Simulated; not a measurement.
# MoPt: the cost of one run

Computed with an electronic-structure code (DFT PBE, scalar-relativistic, plane waves, PAW, unless a step's input says otherwise).

## Step 1: Starting point

Symmetry: F-43m, No. 216, cubic system. Conventional cell: a = 5.045 Å, b = 5.045 Å, c = 5.045 Å, α = 90.00°, β = 90.00°, γ = 90.00°. Mo (site symmetry -43m) has 4 Pt at 2.18 Å as nearest neighbours. Pt (site symmetry -43m) is surrounded by 4 Mo at 2.18 Å.

As a file:

```cif
data_structure
_symmetry_space_group_name_H-M 'P 1'
_symmetry_Int_Tables_number 1
_cell_length_a 3.5672
_cell_length_b 3.5672
_cell_length_c 3.5672
_cell_angle_alpha 60.000
_cell_angle_beta 60.000
_cell_angle_gamma 60.000
_cell_volume 32.10
loop_
_atom_site_label
_atom_site_type_symbol
_atom_site_fract_x
_atom_site_fract_y
_atom_site_fract_z
_atom_site_occupancy
Mo1 Mo 0.00000 0.00000 0.00000 1
Pt1 Pt 0.75000 0.75000 0.75000 1
```

This is candidate A: zinc blende type (F-43m, No. 216).

(A quick probe on a coarse mesh, which set the mesh and smearing, is not shown.)

## Step 3: Rough relaxation on the coarse mesh (candidate A)

Contents of input.yaml:

```yaml
crystal:
  lattice:
    - [0.0, 2.5224193474, 2.5224193474]
    - [2.5224193474, 0.0, 2.5224193474]
    - [2.5224193474, 2.5224193474, 0.0]
  atoms:
    - { symbol: Mo, position: [0.0, 0.0, 0.0] }
    - { symbol: Pt, position: [0.75, 0.75, 0.75] }
basis:
  ecutwfc: 420
kpoints:
  mp_grid: { grid: [6, 6, 6] }
hamiltonian:
  xc: pbe
scf:
  occupations: { method: gaussian, width: 0.1 }
  lower_state_search: "off"
output:
  forces: true
  stress: true
  eigenvalues: true
relax:
  adjacent_minimum: "off"
  f_tol: 0.04
  max_steps: 70
  cell: { stress_tol: 0.4 }
```

The run is started by

```bash
$ dft run input.yaml --threads 1 --pin off --max-ram 2560MiB --backend cpu --events-out ev --progress --plain --runs-dir out
```

Q: Estimate wall time and peak memory on 1 thread of Arm Neoverse V2, shared host.

About 8.9 s, with a peak of 0.31 GiB.
